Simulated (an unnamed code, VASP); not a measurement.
# Cross-check of Au (Au strained to the junction's net) between VASP and the unnamed code

One calculation is typed for both programs; each brings its own data sets. How far apart do they land? The structure shown is the end of the unnamed-code relaxation below.

Program: the unnamed code. Level of theory: plane waves, with VASP 6.6.1 beside it; PBE. Results are calculated unless marked as measured.

### Step 1. Starting point

The structure is trigonal, space group R-3m (No. 166). Conventional cell: a = 2.889 Å, b = 2.889 Å, c = 7.376 Å, α = 90.00°, β = 90.00°, γ = 120.00°. Nearest to Au lie 12 Au at 2.89 to 2.97 Å.

Coordinates:

```cif
data_structure
_symmetry_space_group_name_H-M 'P 1'
_symmetry_Int_Tables_number 1
_cell_length_a 2.8890
_cell_length_b 2.8890
_cell_length_c 7.3764
_cell_angle_alpha 90.000
_cell_angle_beta 90.000
_cell_angle_gamma 120.000
_cell_volume 53.32
loop_
_atom_site_label
_atom_site_type_symbol
_atom_site_fract_x
_atom_site_fract_y
_atom_site_fract_z
_atom_site_occupancy
Au1 Au 0.00000 0.00000 0.00000 1
Au2 Au 0.33333 0.66667 0.33333 1
Au3 Au 0.66667 0.33333 0.66667 1
```

### Step 2. The unnamed code: relaxation, PBE

The unnamed code runs on its default PAW (the set named soft_2) files.

This run makes the geometry at which the two programs are then compared.

Input file input.yaml:

```yaml
crystal:
  lattice:
    - [2.889, 0.0, 0.0]
    - [-1.4445, 2.5019473915, 0.0]
    - [0.0, 0.0, 7.2954602043]
  atoms:
    - { symbol: Au, position: [0.0, 0.0, 0.0] }
    - { symbol: Au, position: [0.3333333333, 0.6666666667, 0.3333333333] }
    - { symbol: Au, position: [0.6666666667, 0.3333333333, 0.6666666667] }
kpoints:
  mp_grid: { grid: [18, 18, 4] }
scf:
  occupations: { method: fermi_dirac, width: 0.1 }
  max_iter: 150
hamiltonian:
  xc: pbe
relax:
  f_tol: 0.01
  max_steps: 40
  cell: { fix: [a, b, angles] }
```

Run with:

```bash
$ dft run input.yaml --threads 4 --pin off --max-ram 16384MiB --backend cpu --events-out ev --progress --plain --runs-dir out
```

Numbers of over 12 decimals in the logs are rounded to 6 here.

The log of the run:

```text
Engine: dft, aarch64-unknown-linux-gnu
Pseudopotentials: kind: paw
Pseudopotential: Au, paw, valence charge 19, recommended cutoff 420 eV (normal), Au.paw
Functional definition: PBE
  parameter kappa = 0.804
  parameter beta = 0.066725
  exchange = pbe_x(kappa = kappa, mu = beta*pi^2/3)
  correlation = pbe_c(beta = beta)
Crystal: 3 atoms, lattice volume = 52.733 Å³
Basis set: ecut = 420 eV, 1033 PW (Γ), exchange–correlation on 40×40×100 points (8 copies of the dense FFT grid, shifted against one another)
Bands: 35, of which v1, the nominal top of the filled ones, is band 29 counted from 1 (28 counted from 0)
Symmetry: 36 space group operations
Space group: R-3m (ITA 166), of the structure as read, at distance tolerance 3.7e-5 Å
k-points: 138 of 1296
Non-local potential: Au, projectors of the file, l = 0: 3, l = 1: 2, l = 2: 2, l = 3: 1
PAW form: soft (Blöchl's): semilocal exchange-correlation on the pseudo side does not see the compensation charge
PAW one-centre angular grid: Au, 590 points (default); XC on 64 Gauss nodes
Initial density: superposition of atomic densities (neutral atoms: chi_scale 0, normalization atom), corrected by the library's trained network
Initial wavefunctions: pseudopotential atomic-orbital guess
Functional: x = pbe(κ = 0.804, μ = 0.219515), c = pbe(β = 0.066725)
SCF iter   1: F=—  HF=-39447.972252 eV  |F-HF|=—  |Δ(HF+E_count)|=         —  Δρ=1.47e-3  dr2=1.83e-4  ethr=1.77e-3  ⟨swp⟩=5.6  Hψ=16520  notcnv=0  defer=35
preconditioner: auto → Kerker (q_TF=auto, 2.764 Å⁻¹)  [metal: Δε(μ)=0.040 eV  Ē_g=11.178 eV  σ=0.100 eV  W_gap=0.10  n_scr=24 (ndim 8)  ℏωp=29.4 eV  f_vac=0.000  D(μ)=1.00/eV (n_scr^D=4)]
SCF iter   2: F=—  HF=-39447.974401 eV  |F-HF|=—  |Δ(HF+E_count)|=   2.15e-3  Δρ=8.46e-4  dr2=7.54e-5  ethr=3.20e-7  ⟨swp⟩=3.0  Hψ=11284  notcnv=0  defer=47
SCF iter   3: F=—  HF=-39447.974664 eV  |F-HF|=—  |Δ(HF+E_count)|=   2.64e-4  Δρ=7.51e-5  dr2=1.31e-6  ethr=1.32e-7  ⟨swp⟩=2.0  Hψ=6981  notcnv=0  defer=47
SCF iter   4: F=—  HF=-39447.974665 eV  |F-HF|=—  |Δ(HF+E_count)|=   9.81e-7  Δρ=2.41e-5  dr2=2.97e-7  ethr=2.31e-9  ⟨swp⟩=1.0  Hψ=4675  notcnv=0  defer=47
iter 5 did not close the SCF: its close was put off for the readings that it lacked (scf_convergence_deferred on its scf_iter line)
SCF iter   5: F=-39447.974665 eV  HF=-39447.974665 eV  |F-HF|=3.75e-9  |Δ(HF+E_count)|=   3.96e-8  Δρ=6.87e-6  dr2=1.75e-8  ethr=5.22e-10  ⟨swp⟩=1.0  Hψ=4675  notcnv=0  defer=47
SCF iter   6: F=-39447.974665 eV  HF=-39447.974665 eV  |F-HF|=3.49e-10  |Δ(HF+E_count)|=   4.74e-9  Δρ=1.20e-6  dr2=3.90e-10  ethr=3.07e-11  ⟨swp⟩=2.0  Hψ=14257  notcnv=0
SCF 1 converged in 6 iterations: F = -39447.974665 eV  dr2 = 3.90e-10
  greatest PAW one-centre occupation: 1.000 electrons in one spin orbital (limit 2), on the Au atom at site 2 (counted from 0), in its partial waves of l = 0
relax step   1: F+E_penalty+E_count = -39447.97466528 eV  Δ(F+E_penalty+E_count) = +0.000e0 eV  max|allowed force component| = 1.082e-26 eV/Å  Δτ_max = 0.0000 Å  P = +3.498 GPa  Ω = 52.733 Å³  fix = [a, b, alpha, beta, gamma]  reactions: a +4.290, b +4.290 GPa  (6 SCF iters, dr2 threshold 1.00e-7 eV, accepted)
[...]
relax step   2: F+E_penalty+E_count = -39447.97637444 eV  Δ(F+E_penalty+E_count) = -1.709e-3 eV  max|allowed force component| = 3.925e-27 eV/Å  Δτ_max = 0.0000 Å  P = +0.934 GPa  Ω = 53.706 Å³  energy of the carried Pulay correction = -3.275e-4 eV  fix = [a, b, alpha, beta, gamma]  reactions: a +1.966, b +1.966 GPa  (5 SCF iters, dr2 threshold 3.00e-7 eV, accepted)
[...]
relax step   3: F+E_penalty+E_count = -39447.97787611 eV  Δ(F+E_penalty+E_count) = -1.502e-3 eV  max|allowed force component| = 4.136e-27 eV/Å  Δτ_max = 0.0000 Å  P = +1.837 GPa  Ω = 53.344 Å³  energy of the carried Pulay correction = -2.066e-4 eV  fix = [a, b, alpha, beta, gamma]  reactions: a +2.794, b +2.794 GPa  (4 SCF iters, dr2 threshold 3.00e-7 eV, accepted)
[...]
relax step   4: F+E_penalty+E_count = -39447.97789135 eV  Δ(F+E_penalty+E_count) = -1.525e-5 eV  max|allowed force component| = 4.946e-27 eV/Å  Δτ_max = 0.0000 Å  P = +1.906 GPa  Ω = 53.318 Å³  energy of the carried Pulay correction = -1.976e-4 eV  fix = [a, b, alpha, beta, gamma]  reactions: a +2.857, b +2.857 GPa  (3 SCF iters, dr2 threshold 1.51e-8 eV, accepted)
[...]
relax step   5: F+E_penalty+E_count = -39447.97808209 eV  Δ(F+E_penalty+E_count) = -1.907e-4 eV  max|allowed force component| = 2.073e-27 eV/Å  Δτ_max = 0.0000 Å  P = +1.904 GPa  Ω = 53.318 Å³  fix = [a, b, alpha, beta, gamma]  reactions: a +2.856, b +2.856 GPa  stress off target by 6.26e-4 GPa on what of the cell is left free  SCF on the basis re-selected at this cell (its energy is not comparable with the rows above)  (5 SCF iters)
basis re-selected at this cell: Δ(F+E_penalty+E_count) = -1.907e-4 eV, ΔP = -0.002 GPa vs the last step (what re-selecting the basis moved, of the pressure what is left beyond the Pulay correction that the steps carried, after the strain that the cell walked since its last selection, with what the two solves' SCF thresholds leave and, on support functions, any second-order correction that the steps lacked; it is no m [...]
SCF converged after 5 iterations
Free energy (F): -39447.978082 eV
Harris-Foulkes:  -39447.978082 eV  (|F-HF|=7.28e-12)
Internal energy: -39447.944538 eV  (E = F + TS)
E sigma→0 (E₀):  -39447.961310 eV
Entropy (-TS):   -0.033544 eV (-11.181 meV/atom)
Fermi energy:    19.520484 eV
--- Per-component energies (eV) ---
  E_band       = -675.186064
  E_kinetic    = 1813.041363
  E_local      = -5303.579887  (includes V_loc(G=0)·N_el)
  E_nonlocal   = 222.983369
  E_hartree    = 2250.940901
  E_xc         = -683.374204
  E_vxc        = -824.816253  (∫ρ·V_xc dr)
  E_paw        = -29120.201811  (= ΣΔE_a)
  E_vpaw       = -1084.700861  (= ΣTr[D̂ρ^β])
  E_aug_tail   = 0.004292  (compensation charges beyond the density's cutoff)
  E_ewald      = -8627.758561
  E_smearing   = -0.033544  (= −TS)
  E_closure    = 0.000000  (closes the sum)
  Σ components = -39447.978082   (vs F -39447.978082, Δ=0.00e0)
--- Forces (eV/Å), atoms counted from 1 ---
  atom   1  Au    -0.00000000     0.00000000     0.00000000
  atom   2  Au    -0.00000000    -0.00000000     0.00000000
  atom   3  Au     0.00000000    -0.00000000     0.00000000
  max |Σ_I F_I| component: 3.11e-27 eV/Å
--- Stress (GPa, compression-positive) ---
        2.855854      -0.000000       0.000000
        0.000000       2.855854      -0.000000
        0.000000      -0.000000      -0.000626
  P = ⅓ Tr σ = 1.9037 GPa (19.037 kbar)
--- Relaxed structure (4 steps of the walk, 4 accepted, 1 SCFs on fresh bases) ---
  F+E_penalty+E_count = -39447.97808209 eV   max|allowed force component| = 2.073e-27 eV/Å   (the final SCF, on the basis selected at the relaxed cell)
  cell:  # Å, volume = 53.3177 Å³
    - [2.889000, 0, 0]
    - [-1.444500, 2.501947, 0]
    - [0, 0, 7.376416]
  atoms:
    - { symbol: Au, position: [0, 0, 0] }
    - { symbol: Au, position: [0.333333, 0.666667, 0.333333] }
    - { symbol: Au, position: [0.666667, 0.333333, 0.666667] }
```

Elapsed: 11 s, on 4 threads of Arm Neoverse V1, shared host; peak memory 0.47 GiB.

### Step 3. VASP: single point, PBE

The same cell, functional, mesh and smearing now go to VASP, with its own data sets.

Lines of VASP's logs that name or quote its potential files are left out.

Input file INCAR:

```
SYSTEM = Au
ALGO     = Normal         ! electronic algorithm
EDIFF    = 1E-6           ! SCF threshold, eV
ENCUT    = 520            ! plane-wave cutoff, eV
GGA      = PE             ! functional
ISIF     = 2              ! what is computed and relaxed
ISMEAR   = -1             ! smearing method
LASPH    = .TRUE.         ! aspherical terms in the spheres
LCHARG   = .FALSE.        ! write CHGCAR
LREAL    = .FALSE.        ! projectors in reciprocal space
LWAVE    = .FALSE.        ! write WAVECAR
NBANDS   = 24             ! bands
NELM     = 80             ! most SCF steps
PREC     = Accurate       ! precision mode
SIGMA    = 0.1            ! smearing width, eV
```

Input file POSCAR:

```
Au
1.0
    2.8890000000      0.0000000000      0.0000000000
   -1.4445000000      2.5019473915      0.0000000000
    0.0000000000      0.0000000000      7.3764164914
Au
3
Direct
    0.0000000000      0.0000000000      0.0000000000
    0.3333333333      0.6666666667      0.3333333333
    0.6666666667      0.3333333333      0.6666666667
```

Input file KPOINTS:

```
k-points
0
G
  18 18 4
  0 0 0
```

PAW data sets: Au (PBE family, release 64).

Run with:

```bash
$ mpirun -np 1 vasp_std > vasp.out
```

The log of the run:

```text
[banner, memory and clock lines left out]
POSCAR found type information on POSCAR Au
 POSCAR found :  1 types and       3 ions
 LDA part: xc-table for (Slater+PW92), standard interpolation
 POSCAR, INCAR and KPOINTS ok, starting setup
 FFT: planning ... GRIDC
 FFT: planning ... GRID_SOFT
 FFT: planning ... GRID
 WAVECAR not read
 entering main loop
N       E                     dE             d eps       ncg     rms          rms(c)
DAV:   1     0.201631469476E+03    0.20163E+03   -0.16537E+04  6752   0.130E+03
DAV:   2    -0.680278942937E+01   -0.20843E+03   -0.19354E+03  7248   0.294E+02
DAV:   3    -0.104353203273E+02   -0.36325E+01   -0.36060E+01  7824   0.403E+01
DAV:   4    -0.104542295717E+02   -0.18909E-01   -0.18908E-01  7552   0.306E+00
DAV:   5    -0.104544177846E+02   -0.18821E-03   -0.18821E-03  8000   0.331E-01    0.143E+01
DAV:   6    -0.971123570711E+01    0.74318E+00   -0.15893E+00  7168   0.100E+01    0.929E+00
DAV:   7    -0.966393749106E+01    0.47298E-01   -0.19303E-01  7632   0.344E+00    0.359E+00
DAV:   8    -0.965719141741E+01    0.67461E-02   -0.20137E-02  7184   0.105E+00    0.440E-01
DAV:   9    -0.965715304208E+01    0.38375E-04   -0.74384E-05  8048   0.629E-02    0.570E-02
DAV:  10    -0.965717502965E+01   -0.21988E-04   -0.99751E-06  7456   0.282E-02    0.387E-03
DAV:  11    -0.965717522781E+01   -0.19816E-06   -0.50278E-07  4984   0.501E-03
   1 F= -.96571752E+01 E0= -.96404374E+01  d E =-.334756E-01
```

From OUTCAR (step 3):

```text
 ion  position               nearest neighbor table
   1  0.000  0.000  0.000-   2 2.97   3 2.97   2 2.97   3 2.97   3 2.97   2 2.97
   2  0.333  0.667  0.333-   1 2.97   1 2.97   1 2.97   3 2.97   3 2.97   3 2.97
   3  0.667  0.333  0.667-   1 2.97   1 2.97   1 2.97   2 2.97   2 2.97   2 2.97

   3 primitive cells build up your supercell.

   3 primitive cells build up your supercell.

----------------------------------------------------------------------------------------

  volume of cell :      17.7726

  direct lattice vectors                    reciprocal lattice vectors
     1.444500000 -0.833982464  2.458805497     0.346140533 -0.199844330  0.135567182
    -0.000000000  1.667964928  2.458805497    -0.000000000  0.399688660  0.135567182
    -1.444500000 -0.833982464  2.458805498    -0.346140533 -0.199844330  0.135567182

 Following reciprocal coordinates:
            Coordinates               Weight
  0.000000  0.000000  0.000000      1.000000
  0.055556 -0.000000  0.000000      6.000000
  0.111111 -0.000000  0.000000      6.000000
  0.166667  0.000000  0.000000      6.000000
  0.222222  0.000000  0.000000      6.000000
  0.277778 -0.000000  0.000000      6.000000
  0.333333  0.000000  0.000000      6.000000
  0.388889  0.000000  0.000000      6.000000
  0.444444  0.000000  0.000000      6.000000
  0.500000  0.000000  0.000000      3.000000
  0.055556  0.055556  0.000000      6.000000
  0.111111  0.055556  0.000000     12.000000
  0.166667  0.055556  0.000000     12.000000
  0.222222  0.055556  0.000000     12.000000
[...]
8       4.6751      2.00000
      9       4.9584      2.00000
     10       5.2001      2.00000
     11       5.8641      2.00000
     12       6.1798      2.00000
     13       6.4945      2.00000
     14       6.5686      2.00000
     15       6.7969      2.00000
     16       7.0125      2.00000
     17       8.7464      1.26118
     18       9.5292      0.00136
     19      14.2191      0.00000
     20      16.3789      0.00000
     21      17.3019      0.00000
     22      18.6901      0.00000
     23      19.0053      0.00000
     24      19.9489      0.00000

 k-point    17 :       0.3889    0.0556    0.0000
  band No.  band energies     occupation
      1       2.2295      2.00000
      2       2.2865      2.00000
      3       2.5263      2.00000
      4       2.6054      2.00000
      5       3.7199      2.00000
      6       4.0532      2.00000
      7       4.4992      2.00000
      8       4.9662      2.00000
      9       4.9705      2.00000
     10       5.0850      2.00000
     11       6.4855      2.00000
     12       6.6381      2.00000
     13       6.6750      2.00000
     14       6.7639      2.00000
     15       7.0213      2.00000
     16       7.8060      1.99990
     17       9.4472      0.00308
     18      10.4741      0.00000
     19      12.4418      0.00000
     20      15.3342      0.00000
     21      15.3984      0.00000
     22      18.3602      0.00000
     23      19.2576      0.00000
     24      19.9870      0.00000

 k-point    18 :       0.4444    0.0556    0.0000
  band No.  band energies     occupation
      1       2.1533      2.00000
      2       2.3844      2.00000
      3       2.4450      2.00000
      4       2.4786      2.00000
      5       3.7749      2.00000
      6       3.8898      2.00000
      7       4.7953      2.00000
      8       4.9528      2.00000
      9       5.0082      2.00000
     10       5.0695      2.00000
     11       6.6886      2.00000
     12       6.8787      2.00000
     13       6.8853      2.00000
     14       6.9063      2.00000
     15       7.1104      2.00000
     16       8.9871      0.26658
     17      10.1139      0.00000
     18      10.3913      0.00000
     19      12.1382      0.00000
     20      13.6286      0.00000
     21      14.3497      0.00000
     22      18.3502      0.00000
     23      18.8835      0.00000
     24      21.0744      0.00000

 k-point    19 :       0.1111    0.1111    0.0000
  band No.  band energies     occupation
      1       0.4574      2.00000
      2       2.4690      2.00000
      3       2.4690      2.00000
      4       3.8324      2.00000
      5       3.8324      2.00000
      6       4.0354      2.00000
      7       4.0731      2.00000
      8       4.0731      2.00000
      9       4.4421      2.00000
     10       4.8148      2.00000
     11       5.2103      2.00000
     12       5.2103      2.00000
     13       5.3731      2.00000
     14       5.8811      2.00000
     15       6.1546      2.00000
     16       6.1546      2.00000
     17       7.6089      1.99999
     18       7.6090      1.99999
     19      16.3459      0.00000
     20      16.3459      0.00000
     21      21.7167      0.00000
     22      21.7167      0.00000
     23      23.5464      0.00000
     24      24.1291      0.00000

 [... further k-points ...]

------------------------ aborting loop because EDIFF is reached ----------------------------------------

  FORCE on cell =-STRESS in cart. coord.  units (eV):
  Direction    XX          YY          ZZ          XY          YZ          ZX
  --------------------------------------------------------------------------------------
  augment   203.03914   203.03912   203.91866    -0.00002     0.00000    -0.00000
  -------------------------------------------------------------------------------------
  Total        0.8678633      0.8678633     -0.0851077     -0.0000000      0.0000000      0.0000000
  in kB       26.0789893     26.0789893     -2.5574562     -0.0000000      0.0000000      0.0000000
  external PRESSURE =      16.5335075 kB  Pullay stress =       0.0000000 kB

 VOLUME and BASIS-vectors are now :
 -----------------------------------------------------------------------------
  energy-cutoff  :      520.00
  volume of cell :       53.32
      direct lattice vectors                 reciprocal lattice vectors
     2.889000000  0.000000000  0.000000000     0.346140533  0.199844330  0.000000000
    -1.444500000  2.501947391  0.000000000     0.000000000  0.399688660  0.000000000
     0.000000000  0.000000000  7.376416491     0.000000000  0.000000000  0.135567182

 POSITION                                       TOTAL-FORCE (eV/Angst)
 -----------------------------------------------------------------------------------
      0.00000      0.00000      0.00000         0.000000      0.000000      0.000000
     -0.00000      1.66796      2.45881         0.000000      0.000000      0.000000
      1.44450      0.83398      4.91761        -0.000000     -0.000000     -0.000000
 -----------------------------------------------------------------------------------
    total drift:                               -0.000000      0.000000      0.000000

  FREE ENERGIE OF THE ION-ELECTRON SYSTEM (eV)
  ---------------------------------------------------
  free  energy   TOTEN  =        -9.6571752278 eV

  energy  without entropy=       -9.6236996061  energy(sigma->0) =       -9.64043742

[... 5 further parts left out ...]
```

The run ends at a pressure of 1.65 GPa.

### Step 4. Differences

Known differences besides the potentials themselves: the data sets hold 57 valence electrons in the unnamed code (on its default PAW (the set named soft_2) files) and 33 in VASP; the cutoff is 420 eV in the unnamed code and 520 eV in VASP; the unnamed code's pressure holds a Pulay correction, VASP's none. Total energies have different zeros and are not compared.

Both answers:

| quantity | unnamed code | VASP | difference |
| --- | --- | --- | --- |
| pressure (GPa) | 1.90 | 1.65 | +0.25 |

### Step 5. Summary of results

```
difference in pressure (single point, PBE) : 0.25 GPa
```

The difference in pressure is 0.25 GPa (single point, PBE), within the 1 GPa picked in this series as the mark of a large difference. The data sets hold unlike numbers of valence electrons (57 in the unnamed code and 33 in VASP), so part of the differences may come from the potentials. 1 further pair of this series is not shown here. Such differences can come from data sets, numerical settings and the points named under the comparisons, not from the functional's error against experiment.

[Lines on the potential files, build, host, timing and source positions are cut from VASP's logs without a mark.]

[Logs are printed without paths, hosts, clocks, repeated set-up lines and the standing remarks that a program may print on its own settings, such as how far it seeks lower states.]

[Hosts, paths, dates, database ids (printed as entryN), source tags and the programs' standing remarks are cut or masked in the printed files.]

[VASP runs that did not converge can be left out without a line of their own.]
